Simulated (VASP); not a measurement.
# Zn2SnN2 (P1) in VASP: relaxation of cell and atoms with PBE

Aim: the relaxation of cell and atoms of Zn2SnN2 with PBE.

All numbers are computed with VASP 6.6.1; they aren't measurements. Logs are shortened: lines on timing, memory, paths and dates and some standing lists are left out, and cuts for length are marked.

## 1. Starting point

The typed cell holds 10 atoms: a = 3.376 Å, b = 6.796 Å, c = 8.265 Å, α = 91.83°, β = 87.76°, γ = 120.28°.

The cell was built by a generator and needn't be a form met in nature.

## 2. Relaxation of cell and atoms, PBE

The input, INCAR:

```
  PREC = Normal
  ENCUT = 520
  EDIFF = 1E-5
  ISMEAR = 0
  SIGMA = 0.15
  LREAL = Auto
  LASPH = T
  NELM = 80
  ALGO = Fast
  ISIF = 3
  LWAVE = F
  LCHARG = F
  GGA = PE
  IBRION = 2
  NSW = 110
  EDIFFG = -0.03
  ISYM = 0
  KPAR = 8
```

The input, KPOINTS:

```
Automatic mesh
0
Gamma
  8 8 3
```

The input, POSCAR:

```
Zn2SnN2
1.0
    3.3750655100     -0.0145254200      0.0657708400
   -3.4002252700      5.8833307300     -0.1079574600
    0.1617985000     -0.0599176700      8.2636303300
Zn Sn N
4 2 4
Direct
    0.6698971100      0.1622011600      0.2931275300
    0.6894884100      0.6679659100      0.3255570100
    0.6690786500      0.1687714700      0.7099227700
    0.7096644000      0.6621081900      0.7082030300
    0.3538133400      0.3484037100      0.0075873000
    0.3349995600      0.8420512300      0.0109503000
    0.3775160200      0.3552675400      0.2463329400
    0.3110899200      0.8256300000      0.2642844600
    0.3760512300      0.3483021500      0.7338860800
    0.3514067100      0.8234779100      0.7286085600
```

Potentials or basis: VASP PAW PBE potentials, release 64 (Zn, Sn_d, N).

Started as:

```bash
> cat potpaw_PBE.64/Zn/POTCAR potpaw_PBE.64/Sn_d/POTCAR potpaw_PBE.64/N/POTCAR > POTCAR
> mpirun -np 8 vasp_std > vasp.out
```

OUTCAR:

```text
PREC = Normal
   ENCUT = 520
   EDIFF = 1E-5
   ISMEAR = 0
   LREAL = Auto
   LASPH = T
   NELM = 80
   ISIF = 3
   GGA = PE
   IBRION = 2
   NSW = 110
   EDIFFG = -0.03
   ISYM = 0

 ion  position               nearest neighbor table
   1  0.670  0.162  0.293-   8 1.99   7 2.05   7 2.09   6 2.98   5 3.05   5 3.17
   2  0.689  0.668  0.326-   8 1.87   7 1.94   8 2.12   6 3.17   5 3.21   6 3.39
   3  0.669  0.169  0.710-   9 1.92  10 2.04   9 2.08   5 3.10   6 3.16   5 3.21
   4  0.710  0.662  0.708-   9 1.86  10 1.88  10 2.00   5 3.10   6 3.13   6 3.24
   5  0.354  0.348  0.008-   7 1.98   9 2.26   1 3.05   3 3.10   4 3.10   1 3.17   3 3.21   2 3.21
                             6 3.32   6 3.39   6 3.41   6 3.43
   6  0.335  0.842  0.011-   8 2.10  10 2.33   1 2.98   4 3.13   3 3.16   2 3.17   4 3.24   5 3.32
                             2 3.39   5 3.39   5 3.41   5 3.43
   7  0.378  0.355  0.246-   2 1.94   5 1.98   1 2.05   1 2.09
   8  0.311  0.826  0.264-   2 1.87   1 1.99   6 2.10   2 2.12
   9  0.376  0.348  0.734-   4 1.86   3 1.92   3 2.08   5 2.26
  10  0.351  0.823  0.729-   4 1.88   4 2.00   3 2.04   6 2.33

IMPORTANT INFORMATION: All symmetrisations will be switched off!
NOSYMM: (Re-)initialisation of all symmetry stuff for point group C_1.

----------------------------------------------------------------------------------------

                                     Primitive cell

  volume of cell :     163.6089

  direct lattice vectors                    reciprocal lattice vectors
     3.375065510 -0.014525420  0.065770840     0.297118326  0.171633314 -0.004572982
    -3.400225270  5.883330730 -0.107957460     0.000709569  0.170404254  0.001221669
     0.161798500 -0.059917670  8.263630330    -0.002355517  0.000860148  0.121064546

  length of vectors
     3.375737547  6.796084695  8.265431333     0.343159156  0.170410110  0.121090514

  position of ions in fractional coordinates (direct lattice)
     0.669897110  0.162201160  0.293127530
     0.689488410  0.667965910  0.325557010
     0.669078650  0.168771470  0.709922770
     0.709664400  0.662108190  0.708203030
     0.353813340  0.348403710  0.007587300
     0.334999560  0.842051230  0.010950300
     0.377516020  0.355267540  0.246332940
     0.311089920  0.825630000  0.264284460
     0.376051230  0.348302150  0.733886080
     0.351406710  0.823477910  0.728608560

  ion indices of the primitive-cell ions
   primitive index   ion index
                 1           1
                 2           2
                 3           3
                 4           4
                 5           5
                 6           6
                 7           7
                 8           8
                 9           9
                10          10
[... 94 lines left out ...]
  Fermi-wavevector in a.u.,A,eV,Ry     =   1.370554  2.589972 25.557446  1.878419
  Thomas-Fermi vector in A             =   2.496330
   LORBIT       =      0    0 simple, 1 ext, 2 COOP (PROOUT), +10 PAW based schemes
   GGA     = PE    functional components
   LHFCALC =     F    Hartree Fock is set to
   AEXX    =    0.0000 exact exchange contribution
   IVDW    =     0    specifies the selected vdW correction
   LEPSILON=     F    determine dielectric tensor
   LRPA    =     F    only Hartree local field effects (RPA)
 conjugate gradient relaxation of ions
 non-spin polarized calculation
 RMM-DIIS sequential band-by-band and
 Gauss-broadening in eV      SIGMA  =   0.15
  energy-cutoff  :      520.00
  volume of cell :      163.61
 maximum number of plane-waves:      4426
   NGX = 13   NGY = 25   NGZ = 31

--------------------------------------- Ionic step        1  -------------------------------------------

 number of electron      95.9999998 magnetization

 Free energy of the ion-electron system (eV)
  ---------------------------------------------------
  ext. energy  EPLUGINS =         0.00000000
  ---------------------------------------------------
  free energy    TOTEN  =       -41.30544419 eV

  energy without entropy =      -41.29144998  energy(sigma->0) =      -41.29844708

------------------------ aborting loop because EDIFF is reached ----------------------------------------

  FORCE on cell =-STRESS in cart. coord.  units (eV):
  Direction    XX          YY          ZZ          XY          YZ          ZX
  --------------------------------------------------------------------------------------
  -------------------------------------------------------------------------------------
  Total       -0.1921013      1.6939192      5.1274523      1.8589951      0.4489648     -0.9540283
  in kB       -1.8811956     16.5880888     50.2117424     18.2046321      4.3965900     -9.3425393
  external PRESSURE =      21.6395452 kB  Pullay stress =       0.0000000 kB
[... 113 lines left out ...]
  FREE ENERGIE OF THE ION-ELECTRON SYSTEM (eV)
  ---------------------------------------------------
  free  energy   TOTEN  =       -41.9143811584 eV

  energy  without entropy=      -41.8942172057  energy(sigma->0) =      -41.90429918

[... ionic steps 4 to 22 ...]

--------------------------------------- Ionic step       23  -------------------------------------------

 number of electron      96.0000024 magnetization

------------------------ aborting loop because EDIFF is reached ----------------------------------------
[... 83 lines left out ...]
--------------------------------------- Ionic step       25  -------------------------------------------

 number of electron      96.0000025 magnetization

 Free energy of the ion-electron system (eV)
  ---------------------------------------------------
  ext. energy  EPLUGINS =         0.00000000
  ---------------------------------------------------
  free energy    TOTEN  =       -42.10794078 eV

  energy without entropy =      -42.09276715  energy(sigma->0) =      -42.10035396

 E-fermi :   3.6419     XC(G=0): -10.1654

 val. band max:        3.6324148013   @ k =   0.0000   0.1250   0.3333
 cond. band min:       3.6533660829   @ k =   0.0000   0.1250   0.0000
 fundamental gap:      0.0209512816
 Fermi energy:         3.6419072258

 k-point     1 :       0.0000    0.0000    0.0000
  band No.  band energies     occupation
      1     -18.0436      2.00000
      2     -18.0017      2.00000
      3     -17.9982      2.00000
      4     -17.9674      2.00000
      5     -17.8691      2.00000
      6     -17.8632      2.00000
[... 1429 lines left out ...]
     56       8.7982      0.00000
     57       9.9809      0.00000

 [... further k-points ...]
[... 5 lines left out ...]
  --------------------------------------------------------------------------------------
  -------------------------------------------------------------------------------------
  Total        0.1179336      0.1268379      0.0885299     -0.1226462     -0.0270037      0.0056065
  in kB        1.1497933      1.2366063      0.8631226     -1.1957392     -0.2632723      0.0546609
  external PRESSURE =       1.0831741 kB  Pullay stress =       0.0000000 kB
[... 25 lines left out ...]
  FREE ENERGIE OF THE ION-ELECTRON SYSTEM (eV)
  ---------------------------------------------------
  free  energy   TOTEN  =       -42.1079407809 eV

  energy  without entropy=      -42.0927671473  energy(sigma->0) =      -42.10035396

 reached required accuracy - stopping structural energy minimisation
```

OSZICAR:

```text
N       E                     dE             d eps       ncg     rms          rms(c)
DAV:   1     0.106133483715E+04    0.10613E+04   -0.44970E+04 11332   0.248E+03
DAV:   2     0.158871410069E+03   -0.90246E+03   -0.87087E+03 11172   0.649E+02
DAV:   3    -0.321808286238E+02   -0.19105E+03   -0.18194E+03 12288   0.236E+02
[... 200 lines left out ...]
RMM:   2    -0.421077998651E+02    0.19140E-05   -0.25084E-05  6226   0.356E-02
  24 F= -.42107800E+02 E0= -.42100183E+02  d E =-.117086E-03
       N       E                     dE             d eps       ncg     rms          rms(c)
DAV:   1    -0.421079436655E+02   -0.14189E-03   -0.14034E-02 11316   0.583E-01    0.429E-02
RMM:   2    -0.421079458309E+02   -0.21654E-05   -0.30324E-04 12282   0.126E-01    0.261E-02
RMM:   3    -0.421079407809E+02    0.50500E-05   -0.82758E-05 11512   0.522E-02
  25 F= -.42107941E+02 E0= -.42100354E+02  d E =-.140916E-03
```

CONTCAR:

```text
Zn2SnN2
   1.00000000000000
     3.3716844157889381    0.0015044343442883    0.0371711166518585
    -3.3690322599372742    5.8651695959204595   -0.0509178078922408
     0.0887238307892023   -0.0182827335259933    8.3088866906148695
  Zn              Sn              N
     4     2     4
Direct
     0.6720796085900896    0.1713665473827750    0.3010915034538210
     0.6719029056532630    0.6719520559560764    0.3034771791857815
     0.6962047228965033    0.1675294054326505    0.7046433181734412
     0.6947607149002382    0.6677899809137169    0.7023585087628281
     0.3591917501879150    0.3412753864543294    0.0029633970933109
     0.3420773667276722    0.8344859561787884    0.0026962442633572
     0.3416729924296528    0.3394042815502947    0.2679384008428313
     0.3412162924299720    0.8390305457615523    0.2681261381190225
     0.3624631863802870    0.3357333671590395    0.7381081210598343
     0.3614358098044200    0.8356117432107811    0.7370571690457592

  0.00000000E+00  0.00000000E+00  0.00000000E+00
  0.00000000E+00  0.00000000E+00  0.00000000E+00
  0.00000000E+00  0.00000000E+00  0.00000000E+00
  0.00000000E+00  0.00000000E+00  0.00000000E+00
  0.00000000E+00  0.00000000E+00  0.00000000E+00
  0.00000000E+00  0.00000000E+00  0.00000000E+00
  0.00000000E+00  0.00000000E+00  0.00000000E+00
  0.00000000E+00  0.00000000E+00  0.00000000E+00
  0.00000000E+00  0.00000000E+00  0.00000000E+00
  0.00000000E+00  0.00000000E+00  0.00000000E+00
```

Wall time 14 min (8 MPI ranks of Intel Xeon Platinum 8488C (Sapphire Rapids), shared host); peak memory 0.62 GiB.

What came out:

| Property | Result |
| --- | --- |
| Free energy | -42.1079 eV |
| Relaxed volume | 16.43 Å³/atom |
| Relaxed cell | a = 3.372 Å, b = 6.764 Å, c = 8.309 Å, α = 90.85°, β = 88.76°, γ = 119.85° |
| Space group after relaxing (to 0.05 Å) | P1 (No. 1) |
| Energy gained by relaxing | 80.2 meV/atom |
| Ionic steps | 25 |
| Pressure after relaxing | 0.1 GPa |
| Largest force after relaxing | 0.025 eV/Å |
| Band gap on the k mesh | none (metal or under the smearing width) |

Forces in eV/Å, atoms in the order of the input:
```
Zn   0.008  0.007  0.015
Zn   0.003  0.007 -0.013
Zn   0.018  0.004 -0.018
Zn   0.023  0.003  0.003
Sn   0.005 -0.008  0.004
Sn  -0.004 -0.002  0.002
N   -0.020 -0.005 -0.008
N   -0.024  0.003  0.004
N   -0.004  0.002  0.002
N   -0.005 -0.010  0.009
```

Step by step:
```csv
step,energy change (eV),largest force (eV/Å),pressure (GPa),volume (Å³)
1,0.0000,2.8452,2.16,163.61
2,-0.5936,0.9077,-2.32,168.85
3,-0.6089,0.8837,-2.02,167.99
4,-0.7146,0.5691,0.51,163.63
5,-0.7161,0.5352,0.88,163.05
6,-0.7618,0.3468,0.42,163.86
7,-0.7733,0.2938,-0.10,164.53
8,-0.7872,0.1409,-0.20,164.54
9,-0.7878,0.1429,-0.15,164.54
10,-0.7925,0.1119,0.02,164.09
11,-0.7927,0.1203,0.28,163.91
12,-0.7959,0.0948,0.12,164.20
13,-0.7972,0.1031,-0.08,164.47
14,-0.7991,0.0718,-0.17,164.35
15,-0.7992,0.0621,0.08,164.32
16,-0.8000,0.0641,-0.04,164.48
17,-0.8002,0.0634,-0.15,164.63
18,-0.8009,0.0578,-0.33,164.56
19,-0.8018,0.0583,-0.04,164.34
20,-0.8022,0.0320,0.05,164.23
21,-0.8022,0.0340,0.24,164.20
22,-0.8024,0.0347,-0.04,164.33
23,-0.8024,0.0362,0.07,164.31
24,-0.8024,0.0347,-0.03,164.33
25,-0.8025,0.0255,0.11,164.33
```

Final structure:
```cif
data_structure
_symmetry_space_group_name_H-M 'P 1'
_symmetry_Int_Tables_number 1
_cell_length_a 3.3719
_cell_length_b 6.7641
_cell_length_c 8.3094
_cell_angle_alpha 90.845
_cell_angle_beta 88.757
_cell_angle_gamma 119.851
_cell_volume 164.33
loop_
_atom_site_label
_atom_site_type_symbol
_atom_site_fract_x
_atom_site_fract_y
_atom_site_fract_z
_atom_site_occupancy
Zn1 Zn 0.67208 0.17137 0.30109 1
Zn2 Zn 0.67190 0.67195 0.30348 1
Zn3 Zn 0.69620 0.16753 0.70464 1
Zn4 Zn 0.69476 0.66779 0.70236 1
Sn1 Sn 0.35919 0.34128 0.00296 1
Sn2 Sn 0.34208 0.83449 0.00270 1
N1 N 0.34167 0.33940 0.26794 1
N2 N 0.34122 0.83903 0.26813 1
N3 N 0.36246 0.33573 0.73811 1
N4 N 0.36144 0.83561 0.73706 1
```

Levels at points of the mesh, in eV from the Fermi level:
```
           k point  band 45  band 46  band 47  band 48  band 49  band 50  band 51  band 52
(0.00, 0.00, 0.00)    -0.14    -0.10     0.05     0.08     0.23     1.94     2.54     3.48
(0.50, 0.00, 0.00)    -1.92    -1.90    -1.64    -1.62     0.23     0.24     3.47     3.54
(0.00, 0.50, 0.00)    -0.94    -0.90    -0.78    -0.77     1.34     1.47     3.85     3.89
(0.50, 0.50, 0.00)    -2.30    -2.28    -0.98    -0.95     0.55     0.60     1.07     1.18
```
